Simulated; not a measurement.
Structure: B₂SbAs as one 8-atom ordering (Cm) on the zincblende lattice, at its r2SCAN minimum. Space group Cm (No. 8), monoclinic; a = 11.745 Å, b = 3.549 Å, c = 6.159 Å, β = 99.9° in the conventional setting, 15.80 Å³ an atom. As has 4 B at 2.09–2.12 Å; Sb has 4 B at 2.24–2.27 Å; As has 4 B at 2.06–2.13 Å; Sb has 4 B at 2.23–2.28 Å; B has 2 As at 2.12 Å and 2 Sb at 2.25–2.27 Å; B has 2 As at 2.09 Å and 2 Sb at 2.24 Å; B has 3 As at 2.09–2.13 Å and 1 Sb at 2.28 Å; B has 1 As at 2.06 Å and 3 Sb at 2.23–2.25 Å.

```yaml
crystal:
  lattice:
    - [5.87228, -1.77434, 0.00180]
    - [5.87228, 1.77434, 0.00180]
    - [-1.06584, 0.00000, 6.06575]
  atoms:
    - { symbol: As, position: [0.00164, 0.00164, 0.00796] }
    - { symbol: Sb, position: [0.49835, 0.49835, 0.49404] }
    - { symbol: As, position: [0.74773, 0.74773, 0.24566] }
    - { symbol: Sb, position: [0.25208, 0.25208, 0.75388] }
    - { symbol: B, position: [0.44682, 0.44682, 0.83219] }
    - { symbol: B, position: [0.92831, 0.92831, 0.29325] }
    - { symbol: B, position: [0.18243, 0.18243, 0.07712] }
    - { symbol: B, position: [0.69263, 0.69263, 0.54589] }
```

The questions ask for values computed with a plane-wave code on this geometry. All values are calculated for a non-magnetic cell, which may be hypothetical.

Task: Is there a gap with r2SCAN, and of what kind?

Result: r2SCAN gives an indirect gap of 0.92 eV, from Γ to k = (0.406, 0.406, -0.190); the least direct gap is 1.35 eV at k = (3/8, 3/8, -1/4).

Task: How does the gap change from r2SCAN to PBE+SOC (8×8×4)?

Result: PBE+SOC gives an indirect gap of 0.74 eV, from Γ to k = (0.406, 0.406, -0.190); the least direct gap is 1.19 eV at k = (3/8, 3/8, -1/4). The gap differs by -0.18 eV from r2SCAN's.

Task: Estimate the gap with HSE06 on 4×4×4.

Result: HSE06 gives an indirect gap of 1.37 eV, from Γ to k = (0.406, 0.406, -0.190); the least direct gap is 1.81 eV at k = (3/8, 3/8, -1/4). The gap differs by +0.45 eV from r2SCAN's.

Task: How does the gap change from r2SCAN to PBE0 (4×4×4)?

Result: With PBE0 the valence top lies at Γ and the conduction bottom at k = (0.406, 0.406, -0.190), 2.04 eV higher; the smallest vertical gap, at k = (3/8, 3/8, -1/4), is 2.49 eV. The gap differs by +1.12 eV from r2SCAN's.

Task: Roughly how does the cost of the HSE06 run (4×4×4) compare with r2SCAN's (8×8×4)?

Result: About 7 times as much (14 core-minutes against 2.1 core-minutes, on 4 threads of Arm Neoverse V2, with other jobs on the host).

Task: What do these levels agree on?

Result: All these functionals give a gap of the same kind, indirect.

Only the levels marked +SOC include spin-orbit coupling.

Where an edge lies off the special points, it is a point of the mesh or the k point where a search put PBE's edge or least direct gap, reused for the other functionals, whose own edges may lie a little apart.

Coordinates of k points refer to the reciprocal vectors of the primitive cell of the runs.

The meshes of the hybrids are coarse, so their gaps aren't converged to the digits shown.

PBE's own run along the path (0.80 eV) came before the search for the edges and missed one, so it isn't listed.
